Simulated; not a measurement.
Crystal: PtRh.

```
CELL_PARAMETERS angstrom
0.00000 2.43486 2.43486
2.43486 0.00000 2.43486
2.43486 2.43486 0.00000
ATOMIC_POSITIONS crystal
Rh 0.50000 0.50000 0.50000
Pt 0.00000 0.00000 0.00000
```

The cell was built by a generator and needn't be a form met in nature.

- Program: an electronic-structure code
- Task: relaxation of cell and atoms
- Functional: PBE
- Potentials or basis: built-in PAW
- Cutoff: 420 eV (not typed: the program's choice for these potentials)
- k mesh: 9 × 9 × 9
- Occupations: fermi-dirac, width 0.05 eV
- Spin: no spin polarisation

At the start: volume 14.44 Å³/atom.

Task: How do energy, volume and symmetry change on relaxing?

Result: It ends after 8 steps and the volume is 17.26 Å³/atom (+19.5 %); space group Fm-3m (No. 225, to 0.05 Å).

The path:
```csv
step,energy change (eV),largest force (eV/Å),volume (Å³)
1,0.0000,0.0000,28.87
2,-0.7340,0.0000,33.30
3,-0.7572,0.0000,34.14
4,-0.7591,0.0000,34.47
5,-0.7591,0.0000,34.49
6,-0.7632,0.0000,34.49
7,-0.7632,0.0000,34.51
8,-0.7632,0.0000,34.51
```

Final structure:
```
Rh Pt
1.0
     0.00000    2.58417    2.58417
     2.58417    0.00000    2.58417
     2.58417    2.58417    0.00000
Rh Pt
1 1
Direct
  0.50000 0.50000 0.50000
  0.00000 0.00000 0.00000
```

Caveat: the volume moved by over 15 %; the plane-wave basis is chosen anew once the cell has moved, so the energies of steps on either side of that aren't comparable.

The PBE cell relaxation behind this (2 atoms in its input) took 5.5 s of wall time on 2 threads of Arm Neoverse V2, with a peak memory of 0.31 GiB. Launch command: `dft run input.yaml --threads 2 --pin off --max-ram 5632MiB --backend cpu --events-out ev --progress --plain --runs-dir out`. The host was shared with other jobs. The program was a development build.
